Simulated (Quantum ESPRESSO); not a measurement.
**Si3S: zone-centre phonons under several settings**

```
CELL_PARAMETERS angstrom
2.94485 0.00000 0.00000
-1.47243 2.55032 0.00000
0.00000 0.00000 7.45856
ATOMIC_POSITIONS crystal
Si 0.00000 0.00000 0.69888
Si 0.00000 0.00000 0.30112
Si 0.33333 0.66667 0.00000
S 0.33333 0.66667 0.50000
```

The cell was built by a generator and needn't be a form met in nature.

All runs used Quantum ESPRESSO 7.5; k mesh 6 × 6 × 2, shifted; relaxed cell; no spin polarisation; occupations fermi-dirac, width 0.05 eV.

| level | potentials | cutoff (eV) | volume (Å³/atom) | pressure (GPa) | lowest optical mode without the field (cm⁻¹) | highest optical mode without the field (cm⁻¹) |
| --- | --- | --- | --- | --- | --- | --- |
| LDA | PseudoDojo 0.4.1 SR LDA standard | 735 | 14.71 | 0.0 | 302i | 355 |
| PBE | PseudoDojo 0.4.1 SR PBE standard | 707 | 16.45 | 0.0 | 164i | 371 |
| PBEsol | PseudoDojo 0.4.1 SR PBEsol standard | 707 | ? | 0.0 | ? | ? |
| WC | PseudoDojo 0.4.1 SR PBE standard | 707 | 15.18 | 0.0 | 304i | 338 |
| BLYP | PseudoDojo 0.4.1 SR PBE standard | 707 | 18.52 | 0.1 | 176i | 339 |
| vdW-DF-cx | PseudoDojo 0.4.1 SR PBE standard | 707 | 15.40 | 0.0 | 312i | 331 |

Task: What stands in the row left open?

Result: Volume 14.88 Å³/atom; lowest optical mode without the field 297i cm⁻¹; highest optical mode without the field 334 cm⁻¹.

Values marked i are imaginary: the cell is unstable against those modes at that level, or the meshes are too thin.

Caveats: all runs use coarse meshes; the mesh is thin for the phonons of a metal; some modes are imaginary; the layers were relaxed without a dispersion term, so their spacing and the soft interlayer modes are unreliable (some runs); the potentials were made for another functional, which shifts forces and pressure (some runs); the volume moved by over 15 % at a fixed basis, so the end points are rough (some runs).

For the row left open. Caveat: the k mesh is coarse (spacing up to 0.42 Å⁻¹), so the values aren't converged; the mesh is thin for the phonons of a metal; some modes are imaginary; the layers were relaxed without a dispersion term, so their spacing and the soft interlayer modes are unreliable.

Wall time of the runs: WC phonon run, 99 s; PBEsol phonon run, 1.7 min; LDA phonon run, 1.7 min; BLYP phonon run, 2 min; PBE phonon run, 2.1 min; vdW-DF-cx phonon run, 6.3 min. They ran on one thread of Intel Xeon 6975P-C (Granite Rapids). This isn't a like-for-like benchmark. The hosts were shared with other jobs, which can slow a run.
